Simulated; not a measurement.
All numbers below come from an electronic-structure code, DFT PBE, scalar-relativistic, plane waves, PAW. Cutoff 420 eV, Γ-centred 10×10×10 mesh (2-atom cell), Gaussian smearing of 0.02 eV, no spin polarisation.

Formation energies are uncorrected and refer to the elements' standard structures at the same level (N₂ as a molecule).

Question: Give a relaxed trial structure of a cubic wide-gap insulator with formula AlN, with a gap near 3.3 eV, a formation energy near −1.35 eV/atom and about 11 Å³ per atom, in a cell of 2 atoms.

Answer: AlN, space group F-43m (No. 216). Al has 4 N at 1.91 Å; N is surrounded by 4 Al at 1.91 Å.

```cif
data_structure
_symmetry_space_group_name_H-M 'F-43m'
_symmetry_Int_Tables_number 216
_cell_length_a 4.4032
_cell_length_b 4.4032
_cell_length_c 4.4032
_cell_angle_alpha 90.000
_cell_angle_beta 90.000
_cell_angle_gamma 90.000
_cell_volume 85.37
loop_
_atom_site_label
_atom_site_type_symbol
_atom_site_symmetry_multiplicity
_atom_site_Wyckoff_symbol
_atom_site_fract_x
_atom_site_fract_y
_atom_site_fract_z
_atom_site_occupancy
Al1 Al 4 a 0.00000 0.00000 0.00000 1
N1 N 4 d 0.25000 0.25000 0.75000 1
```

| Property | Result |
| --- | --- |
| Volume per atom | 10.67 Å³ |
| Density | 3.19 g/cm³ |
| Formation energy | −1.347 eV/atom |
| Gap on the 10×10×10 mesh of the 2-atom cell | 3.31 eV |

It was reached by relaxing an invented guess, and it needn't be the stable form of this composition. Other answers may fit too; this one was computed.

Kohn–Sham gaps at this level usually fall short of measured ones. A later test with randomly moved atoms came back to the same energy, though modes that don't fit the test's cell weren't probed.

Cost: of two of the runs behind this (PBE cell relaxation; inputs of 2 atoms), the shorter took 3 s of wall time and the longer 5 s, on one thread of Arm Neoverse V1. Launch command: `dft run input.yaml --threads 1 --pin off --max-ram 2560MiB --backend cpu --events-out ev --progress --plain --runs-dir out`. The hosts were shared with other jobs. The program was a development build.
